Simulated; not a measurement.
# CsCl-type YMg

Level of theory: DFT, PBEsol, scalar-relativistic, no spin polarisation; plane waves to 420 eV with PAW datasets, Γ-centred 8×8×8 mesh, 0.05 eV Gaussian smearing; PAW files: the program's generated set soft_2.

```
Y Mg
1.0
     3.76111    0.00000    0.00000
     0.00000    3.76111    0.00000
     0.00000    0.00000    3.76111
Y Mg
1 1
Direct
  0.00000 0.00000 0.00000
  0.50000 0.50000 0.50000
```

The start was a prototype's sites filled with these elements; the Crystallography Open Database holds the compound in this structure.

The cell is relaxed to zero pressure at this level.

The cell has space group Pm-3m (read at 0.01 Å). In it the stress is -0.01, -0.01, -0.01, 0.00, 0.00, 0.00 GPa and the largest force component 0.000 eV/Å. Each change below starts from this cell, without further relaxation. Stress is in GPa, positive in compression, in the order xx, yy, zz, yz, xz, xy; energies are counted from the cell above and are free energies with the smearing's entropy, which match forces and stress in a metal.

Q: What happens when atom 1 (Y) is moved by 0.02 Å along x?

A: The energy changes by 0.7 meV per cell, and the force on it along the shift is -0.074 eV/Å (−F/u = 3.69 eV/Å²). Stress: -0.01, 0.00, 0.00, 0.00, 0.00, 0.00.
```
atom  Fx (eV/Å)     Fy     Fz
  Y1     -0.074  0.000  0.000
 Mg2      0.074  0.000  0.000
```

Q: A single strain component, atoms carried along, gave the stress -0.67, -1.24, -0.67, 0.00, 0.00, 0.00. Which component, and about how large?

A: An engineering strain of 2 % in yy; the energy changes by 4.2 meV per cell.

Cost: 3 timed runs behind this (PBEsol single point; inputs of 2 atoms) needed 1.1 to 2.6 s of wall time each, on 4 threads (processor not recorded). Launch command: `dft run input.yaml --threads 4 --pin off --max-ram 4096MiB --backend cpu --events-out ev --progress --plain --runs-dir out`. The program was a development build.
